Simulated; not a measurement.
**Is this ZnCdSe2 stable against decomposition?**

Level of theory: DFT PBE, scalar-relativistic, plane waves, PAW. All cells share a 420 eV cutoff and Γ-centred k meshes spaced at most about 0.3 Å⁻¹ (about 0.25 or finer for metals, 2π included). No spin polarisation.

The zero of energy is the elements' standard structures at the same level; no fitted shifts are applied.

These are static total energies at zero pressure. The reference form of Se is held partly by dispersion forces, which this level lacks.

The competitors are the elements and 9 reference phases of this chemical system (from databases or known types, among them CdSe, CdSe2, Zn3Cd, Zn3CdSe4, Zn4CdSe5, ZnCd3Se4, ZnCdSe2, ZnSe), relaxed at the same level; other known phases may be missing.

The candidate was reached from: random cell.

```xyz
4
Lattice="2.8290 -4.4471 0.0000 2.8290 4.4471 0.0000 -1.2842 0.0000 4.1901" Properties=species:S:1:pos:R:3 pbc="T T T"
Zn    2.1869    0.0000    2.0950
Cd    0.0000    0.0000    0.0000
Se    2.1869    2.3545    2.0950
Se    2.1869   -2.3545    2.0950
```

Question: Is it stable, and against what?

Answer: Not stable. Its formation energy is -0.013 eV/atom. The lowest competing mixture at this composition is this:

```json
{"phase": "CdSe", "space group": "F-43m (No. 216)", "source": "Materials Project", "share of atoms": "0.5000", "ΔE_f (eV/atom)": "-0.633"}
{"phase": "ZnSe", "space group": "F-43m (No. 216)", "source": "Materials Project", "share of atoms": "0.5000", "ΔE_f (eV/atom)": "-0.713"}
```

The mixture lies at -0.673 eV/atom, and the candidate lies 0.66 eV/atom above it. The candidate matches no cell in the subsets of the Crystallography Open Database and the Materials Project at hand. The margin is far too high for a likely synthesis.
